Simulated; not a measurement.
This script drives the DFT code, driven from Python.

`run_alloy.py`
```python
'''Ordered Se-S cells across composition, after relaxing cells and atoms.'''

from collections import Counter

import dft as az
import numpy as np


def rocksalt(A, B, a):
    return (
        az.Lattice.fcc(a)
        .space_group(225)
        .atom(A, (0, 0, 0))
        .atom(B, (0.5, 0.5, 0.5))
        .primitive()
    )

A_FIRST, A_LAST = 5.91, 5.69


def solve(name, crystal):
    calc = (
        crystal.calculation()
        .functional('LDA')
        .accuracy('medium')
        .scf(tolerance=1e-06, max_iterations=60, lower_state_search='standard')
        .basis(460)
        .kpoints(spacing=0.34)
        .occupations('gaussian', width=0.02)
        .band_table()
    )
    calc = calc.relax(force_tolerance=0.02, max_steps=40, cell=True)
    return calc.run(threads=1)


def volume_per_atom(outcome):
    return abs(np.linalg.det(outcome.lattice.cell_ang)) / len(outcome.lattice.sites)


def counts(outcome):
    return Counter(site.symbol for site in outcome.lattice.sites)


def gap_ev(outcome):
    # nan where the run reports no band edges: a metal, overlapping bands, or a gap that is small against the smearing
    edges = outcome.report.get('band_edges_ev')
    return edges[1] - edges[0] if edges else float('nan')

# swap the mixed sites of the conventional cell one by one
phases = {}
for k in range(4 + 1):
    a = A_FIRST + (A_LAST - A_FIRST) * k / 4
    cell = rocksalt('Ca', 'Se', a).conventional().resolved()
    sites = [site.position for site in cell.sites if site.symbol == 'Se']
    for position in sites[:k]:
        cell = cell.substitution('S', at=position, replaces='Se')
    phases[f'Se{4 - k}S{k}'] = cell.resolved()

done = {name: solve(name, crystal) for name, crystal in phases.items()}

# mixing quantities against the straight line between the end members, both on this lattice
x = {name: counts(o)['S'] / (counts(o)['Se'] + counts(o)['S']) for name, o in done.items()}
first, last = min(x, key=x.get), max(x, key=x.get)
energy = {name: o.report['energy_sigma0_ev'] / len(o.lattice.sites) for name, o in done.items()}
volume = {name: volume_per_atom(o) for name, o in done.items()}
rows = []
for name in sorted(done, key=x.get):
    line = lambda table: (1 - x[name]) * table[first] + x[name] * table[last]
    rows.append((name, x[name], 1000 * (energy[name] - line(energy)), volume[name], 100 * (volume[name] / line(volume) - 1), gap_ev(done[name])))
print('      cell        x(S)  E_mix (meV/atom)  V (A^3/atom)  excess V (%)    gap (eV)')
for row in rows:
    print(f'{str(row[0]):>10}  {row[1]:10.3f}  {row[2]:+16.1f}  {row[3]:12.3f}  {row[4]:+12.2f}  {row[5]:10.2f}')
# a fit of these few cells to Omega x(1 - x); small periodic cells, not a random solution
shape = np.array([row[1] * (1 - row[1]) for row in rows])
print('Omega =', round(float(shape @ [row[2] for row in rows] / (shape @ shape)), 1), 'meV/atom')
```

It is started by `python run_alloy.py`. Estimate its wall time and peak memory on 1 thread of Arm Neoverse V2 (shared host).

It took about 4 min, with a peak of 0.58 GiB, for 5 runs of the engine.

```console
$ python run_alloy.py
DeckWarning: scf.convergence.dr2_threshold = 1e-6 eV is looser than this run's default, which is 1e-7 eV or tighter. The error in the forces grows as the threshold's square root, so leave the key out unless less accurate forces are enough
DeckWarning: relax.cell: scf.convergence.dr2_threshold = 1e-6 eV is looser than the 8e-10 eV advised for a relaxation that steers and ends on the stress (1e-10 eV for each atom of the cell: 8). What [...]
--- The result so far, ahead of a search for a lower minimum behind the relaxation; the run's own can be another ---
--- Relaxed structure (4 steps of the walk, 4 accepted, 1 SCFs on fresh bases) ---
  F+E_penalty+E_count = -28640.36740317 eV   max|allowed force component| = 2.005e-29 eV/Å   (the final SCF, on the basis selected at the relaxed cell)
to start a new deck from the relaxed geometry:
  # the rows under cell: are crystal.lattice (Å); those under atoms: are crystal.atoms (fractional)
  # these rows hold no starting moments: give each atom its spin and spin_axis again (relax.cell in the manual, under Limitations, says where they stand)
  # drop crystal.checkpoint, crystal.saddle_side [...]
  # these rows already include their effect, but for a slab's crystal.periodic that crystal.checkpoint laid: type that, and under magnetization.per_species the moments by species that it laid
  # where hamiltonian.xc.exx.coeff was left to the run, type the fraction that it took
  # where crystal.lattice changes, lay crystal.conventional_axes and each constraint's lattice_plane and lattice_line anew on its vectors; on these sites an outside_sphere can name other atoms (type this run's as sites)
  # the words of relax.cell.fix then name these vectors, unless crystal.conventional_axes gives the axes of a cell which the run reduced
  # or, where this run's checkpoint.write kept a state, name that directory under crystal.checkpoint in the place of these rows (where a search for an adjacent minimum keeps one, it gives that one: for these rows its steps/00-relax/state), with the other keys dropped all the same: its cell and atoms come with the starting moments that the new deck's spin treatment reads
  # drop the old deck's checkpoint.read (its saved state can only seed a run with the same cell) and give checkpoint.write a new directory
  cell:  # Å, volume = 194.2807 Å³
    - [5.791751426396856, 1.0745816899045315e-18, -1.088521352534917e-17]
    - [3.5571707397960593e-16, 5.791751426396856, 9.441875428510538e-18]
    - [3.4375727876435223e-16, 3.6408436771821194e-16, 5.791751426396856]
  atoms:
    - { symbol: Ca, position: [-1.18384811778436e-35, -2.329507586603187e-35, 7.834901745367955e-36] }
    - { symbol: Ca, position: [-6.162975822039155e-33, 0.49999999999999994, 0.5] }
    - { symbol: Ca, position: [0.49999999999999994, 6.162975822039155e-33, 0.5] }
    - { symbol: Ca, position: [0.49999999999999994, 0.5, -9.62964972193618e-35] }
    - { symbol: Se, position: [0.4999999999999999, 0.49999999999999994, 0.5] }
    - { symbol: Se, position: [0.0, 0.0, 0.5] }
    - { symbol: Se, position: [-4.837938516200586e-35, 0.5, 0.0] }
    - { symbol: Se, position: [0.5, 4.703595607201584e-35, 0.0] }
--- The result so far, ahead of a search for a lower minimum behind the relaxation; the run's own can be another ---
--- Relaxed structure (4 steps of the walk, 4 accepted, 1 SCFs on fresh bases) ---
  F+E_penalty+E_count = -24126.88125057 eV   max|allowed force component| = 6.309e-29 eV/Å   (the final SCF, on the basis selected at the relaxed cell)
to start a new deck from the relaxed geometry:
  # the rows under cell: are crystal.lattice (Å); those under atoms: are crystal.atoms (fractional)
  # these rows hold no starting moments: give each atom its spin and spin_axis again (relax.cell in the manual, under Limitations, says where they stand)
  # drop crystal.checkpoint, crystal.saddle_side [...]
  # these rows already include their effect, but for a slab's crystal.periodic that crystal.checkpoint laid: type that, and under magnetization.per_species the moments by species that it laid
  # where hamiltonian.xc.exx.coeff was left to the run, type the fraction that it took
  # where crystal.lattice changes, lay crystal.conventional_axes and each constraint's lattice_plane and lattice_line anew on its vectors; on these sites an outside_sphere can name other atoms (type this run's as sites)
  # the words of relax.cell.fix then name these vectors, unless crystal.conventional_axes gives the axes of a cell which the run reduced
  # or, where this run's checkpoint.write kept a state, name that directory under crystal.checkpoint in the place of these rows (where a search for an adjacent minimum keeps one, it gives that one: for these rows its steps/00-relax/state), with the other keys dropped all the same: its cell and atoms come with the starting moments that the new deck's spin treatment reads
  # drop the old deck's checkpoint.read (its saved state can only seed a run with the same cell) and give checkpoint.write a new directory
  cell:  # Å, volume = 188.9098 Å³
    - [5.737880417764993, -8.846527970382652e-18, -1.516205893836687e-17]
    - [3.424973164049262e-16, 5.737880417764993, -1.811272584002232e-18]
    - [3.3618178543694197e-16, 3.495325717913066e-16, 5.737880417764993]
  atoms:
    - { symbol: Ca, position: [1.9188029619571722e-34, -3.892428865684626e-34, 2.2477406125782083e-34] }
    - { symbol: Ca, position: [1.232595164407831e-32, 0.5000000000000001, 0.5000000000000001] }
    - { symbol: Ca, position: [0.5000000000000001, 6.162975822039155e-33, 0.5000000000000001] }
    - { symbol: Ca, position: [0.5000000000000001, 0.5000000000000001, -5.7777898331617076e-34] }
    - { symbol: S, position: [0.5000000000000001, 0.5000000000000001, 0.5000000000000001] }
    - { symbol: Se, position: [6.162975822039155e-33, 6.162975822039155e-33, 0.5000000000000001] }
    - { symbol: Se, position: [9.247514295704608e-36, 0.5000000000000001, 0.0] }
    - { symbol: Se, position: [0.5000000000000001, -2.0840488027879675e-34, 1.925929944387236e-34] }
--- The result so far, ahead of a search for a lower minimum behind the relaxation; the run's own can be another ---
--- Relaxed structure (4 steps of the walk, 4 accepted, 1 SCFs on fresh bases) ---
  F+E_penalty+E_count = -19613.45385692 eV   max|allowed force component| = 1.721e-29 eV/Å   (the final SCF, on the basis selected at the relaxed cell)
to start a new deck from the relaxed geometry:
  # the rows under cell: are crystal.lattice (Å); those under atoms: are crystal.atoms (fractional)
  # these rows hold no starting moments: give each atom its spin and spin_axis again (relax.cell in the manual, under Limitations, says where they stand)
  # drop crystal.checkpoint, crystal.saddle_side [...]
  # these rows already include their effect, but for a slab's crystal.periodic that crystal.checkpoint laid: type that, and under magnetization.per_species the moments by species that it laid
  # where hamiltonian.xc.exx.coeff was left to the run, type the fraction that it took
  # where crystal.lattice changes, lay crystal.conventional_axes and each constraint's lattice_plane and lattice_line anew on its vectors; on these sites an outside_sphere can name other atoms (type this run's as sites)
  # the words of relax.cell.fix then name these vectors, unless crystal.conventional_axes gives the axes of a cell which the run reduced
  # or, where this run's checkpoint.write kept a state, name that directory under crystal.checkpoint in the place of these rows (where a search for an adjacent minimum keeps one, it gives that one: for these rows its steps/00-relax/state), with the other keys dropped all the same: its cell and atoms come with the starting moments that the new deck's spin treatment reads
  # drop the old deck's checkpoint.read (its saved state can only seed a run with the same cell) and give checkpoint.write a new directory
  cell:  # Å, volume = 183.4322 Å³
    - [5.6818086777059325, -6.420226526502478e-18, -1.622732539262169e-17]
    - [3.414902139995088e-16, 5.6818086777059325, -8.091488933680621e-19]
    - [3.3168311513338955e-16, 3.471012916326432e-16, 5.682016159716124]
  atoms:
    - { symbol: Ca, position: [-7.19463344135179e-35, 9.132121737950644e-35, 3.3181368123556005e-35] }
    - { symbol: Ca, position: [6.162975822039155e-33, 0.4999999999999999, 0.4999999999999999] }
    - { symbol: Ca, position: [0.4999999999999999, 0.0, 0.4999999999999999] }
    - { symbol: Ca, position: [0.4999999999999999, 0.49999999999999994, 1.925929944387236e-34] }
    - { symbol: S, position: [0.49999999999999983, 0.4999999999999999, 0.4999999999999999] }
    - { symbol: S, position: [-6.162975822039155e-33, 0.0, 0.4999999999999999] }
    - { symbol: Se, position: [6.167132369484815e-33, 0.49999999999999994, 3.611118645726067e-35] }
    - { symbol: Se, position: [0.49999999999999994, 8.723366289090731e-35, 1.925929944387236e-34] }
--- The result so far, ahead of a search for a lower minimum behind the relaxation; the run's own can be another ---
--- Relaxed structure (4 steps of the walk, 4 accepted, 1 SCFs on fresh bases) ---
  F+E_penalty+E_count = -15100.09129709 eV   max|allowed force component| = 2.500e-29 eV/Å   (the final SCF, on the basis selected at the relaxed cell)
to start a new deck from the relaxed geometry:
  # the rows under cell: are crystal.lattice (Å); those under atoms: are crystal.atoms (fractional)
  # these rows hold no starting moments: give each atom its spin and spin_axis again (relax.cell in the manual, under Limitations, says where they stand)
  # drop crystal.checkpoint, crystal.saddle_side [...]
  # these rows already include their effect, but for a slab's crystal.periodic that crystal.checkpoint laid: type that, and under magnetization.per_species the moments by species that it laid
  # where hamiltonian.xc.exx.coeff was left to the run, type the fraction that it took
  # where crystal.lattice changes, lay crystal.conventional_axes and each constraint's lattice_plane and lattice_line anew on its vectors; on these sites an outside_sphere can name other atoms (type this run's as sites)
  # the words of relax.cell.fix then name these vectors, unless crystal.conventional_axes gives the axes of a cell which the run reduced
  # or, where this run's checkpoint.write kept a state, name that directory under crystal.checkpoint in the place of these rows (where a search for an adjacent minimum keeps one, it gives that one: for these rows its steps/00-relax/state), with the other keys dropped all the same: its cell and atoms come with the starting moments that the new deck's spin treatment reads
  # drop the old deck's checkpoint.read (its saved state can only seed a run with the same cell) and give checkpoint.write a new directory
  cell:  # Å, volume = 177.9413 Å³
    - [5.624607445372849, -1.2713777529223459e-17, -2.5610465136998023e-17]
    - [3.3169409769258804e-16, 5.624607445372849, -6.317309149923016e-18]
    - [3.187974100848135e-16, 3.380905660718885e-16, 5.624607445372849]
  atoms:
    - { symbol: Ca, position: [3.6037853615589754e-34, 2.0114150855222156e-34, 1.5644339554057904e-34] }
    - { symbol: Ca, position: [6.162975822039155e-33, 0.49999999999999994, 0.5] }
    - { symbol: Ca, position: [0.49999999999999994, 6.162975822039155e-33, 0.5] }
    - { symbol: Ca, position: [0.49999999999999994, 0.5, 3.851859888774472e-34] }
    - { symbol: S, position: [0.4999999999999999, 0.49999999999999994, 0.5] }
    - { symbol: S, position: [6.162975822039155e-33, 6.162975822039155e-33, 0.5] }
    - { symbol: S, position: [3.182969554191289e-35, 0.5, 9.62964972193618e-35] }
    - { symbol: Se, position: [0.5, -5.574574009606594e-35, 3.851859888774472e-34] }
--- The result so far, ahead of a search for a lower minimum behind the relaxation; the run's own can be another ---
--- Relaxed structure (4 steps of the walk, 4 accepted, 1 SCFs on fresh bases) ---
  F+E_penalty+E_count = -10586.80041747 eV   max|allowed force component| = 2.169e-29 eV/Å   (the final SCF, on the basis selected at the relaxed cell)
to start a new deck from the relaxed geometry:
  # the rows under cell: are crystal.lattice (Å); those under atoms: are crystal.atoms (fractional)
  # these rows hold no starting moments: give each atom its spin and spin_axis again (relax.cell in the manual, under Limitations, says where they stand)
  # drop crystal.checkpoint, crystal.saddle_side [...]
  # these rows already include their effect, but for a slab's crystal.periodic that crystal.checkpoint laid: type that, and under magnetization.per_species the moments by species that it laid
  # where hamiltonian.xc.exx.coeff was left to the run, type the fraction that it took
  # where crystal.lattice changes, lay crystal.conventional_axes and each constraint's lattice_plane and lattice_line anew on its vectors; on these sites an outside_sphere can name other atoms (type this run's as sites)
  # the words of relax.cell.fix then name these vectors, unless crystal.conventional_axes gives the axes of a cell which the run reduced
  # or, where this run's checkpoint.write kept a state, name that directory under crystal.checkpoint in the place of these rows (where a search for an adjacent minimum keeps one, it gives that one: for these rows its steps/00-relax/state), with the other keys dropped all the same: its cell and atoms come with the starting moments that the new deck's spin treatment reads
  # drop the old deck's checkpoint.read (its saved state can only seed a run with the same cell) and give checkpoint.write a new directory
  cell:  # Å, volume = 172.3531 Å³
    - [5.565100346463233, -1.4514520175094072e-17, -2.1039293722742113e-17]
    - [3.262495961364072e-16, 5.565100346463233, -6.584321421790485e-18]
    - [3.1972482258875914e-16, 3.3417979488971076e-16, 5.5651003464632325]
  atoms:
    - { symbol: Ca, position: [-3.476433298853639e-34, 2.3411274953743195e-34, 1.4103177682983538e-35] }
    - { symbol: Ca, position: [1.232595164407831e-32, 0.49999999999999994, 0.5] }
    - { symbol: Ca, position: [0.49999999999999994, -6.162975822039155e-33, 0.5] }
    - { symbol: Ca, position: [0.49999999999999994, 0.5, 0.0] }
    - { symbol: S, position: [0.4999999999999999, 0.49999999999999994, 0.5] }
    - { symbol: S, position: [6.162975822039155e-33, 0.0, 0.5] }
    - { symbol: S, position: [3.3986886672802424e-35, 0.5, 0.0] }
    - { symbol: S, position: [0.5, -6.5686165728015555e-34, -3.851859888774472e-34] }
      cell        x(S)  E_mix (meV/atom)  V (A^3/atom)  excess V (%)    gap (eV)
     Se4S0       0.000              +0.0        24.285         +0.00        1.72
     Se3S1       0.250             +11.8        23.614         +0.06        1.77
     Se2S2       0.500             +16.3        22.929         +0.06        1.82
     Se1S3       0.750             +12.6        22.243         +0.06        1.90
     Se0S4       1.000              +0.0        21.544         +0.00        1.97
Omega = 65.1 meV/atom
```
(Warnings from the package without file and line, shortened.)

What to keep in mind:
- The settings weren't tested for convergence.
- Semilocal gaps usually lie well under measured ones.
- In a crystal with a gap the Fermi level's place inside it depends on smearing and mesh.
- Gaps and levels are Kohn-Sham values on a finite set of k-points, without spin-orbit coupling.
- These are small ordered cells, with both end members on the same lattice, which need not be their own; they aren't random solutions. Differences under 10 to 15 meV an atom lie within the error of mesh and functional.
- The cells are prototypes set up for this calculation and needn't exist.

(Lines on the test bed's own set-up are left out of the output.)
